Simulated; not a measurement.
Method: DFT PBE, scalar-relativistic, plane waves, PAW. All cells share a 420 eV cutoff and Γ-centred k meshes spaced at most about 0.3 Å⁻¹ (about 0.25 or finer for metals, 2π included). No spin polarisation in the final relaxations.

These are static total energies at zero pressure.

Two forms of Mg2ZnSe2S were relaxed alike.

A.

```
Mg Zn Se S
1.0
     1.99342    1.15090   10.22414
    -1.99342    1.15090   10.22414
     0.00000   -2.30181   10.22414
Mg Zn Se S
2 1 2 1
Direct
  0.71500 0.71500 0.71500
  0.28500 0.28500 0.28500
  0.50000 0.50000 0.50000
  0.42641 0.42641 0.42641
  0.57359 0.57359 0.57359
  0.00000 0.00000 0.00000
```

B.

```
Mg Zn Se S
1.0
     3.82854    0.00000    0.00000
     0.00000    3.82854    0.00000
     0.00000    0.00000   10.11564
Mg Zn Se S
2 1 2 1
Direct
  0.50000 0.50000 0.74262
  0.50000 0.50000 0.25738
  0.00000 0.00000 0.50000
  0.00000 0.00000 0.00000
  0.50000 0.50000 0.00000
  0.50000 0.50000 0.50000
```

Question: Which form is favoured at zero pressure, and by what margin per atom?

Answer: A is lower, by 0.91 eV/atom. A has space group R-3m (No. 166), 23.5 Å³/atom and a gap of 1.30 eV on its mesh; B has space group P4/mmm (No. 123), 24.7 Å³/atom and no gap. Counting Mg, Se or Zn atoms around S (for each partner element, those within 1.25 times its shortest distance or 1.15 times the sum of covalent radii, where it is the nearest in units of that sum or under 1.3; a plus sign parts groups by distance over the sum of covalent radii), A has S 6 and B has S 2+4. The denser one is the lower, and pressure would at first widen the difference. Both come from invented guesses. A third cell relaxed alike, in P-3m1, lies 89 meV/atom below the lower of the two.

Kohn–Sham gaps at this level usually fall short of measured ones. Cells relaxed within their symmetry can be saddle points.

Timing: 3 of the runs behind this (PBE cell relaxation; inputs of 6 atoms) took 1.8 to 7.2 min of wall time each, on one thread of Intel Xeon at 2.5 GHz (Skylake/Cascade Lake). Launch command: `dft run input.yaml --threads 1 --pin off --max-ram 2560MiB --backend cpu --events-out ev --progress --plain --runs-dir out`. The hosts were shared with other jobs. The program was a development build.
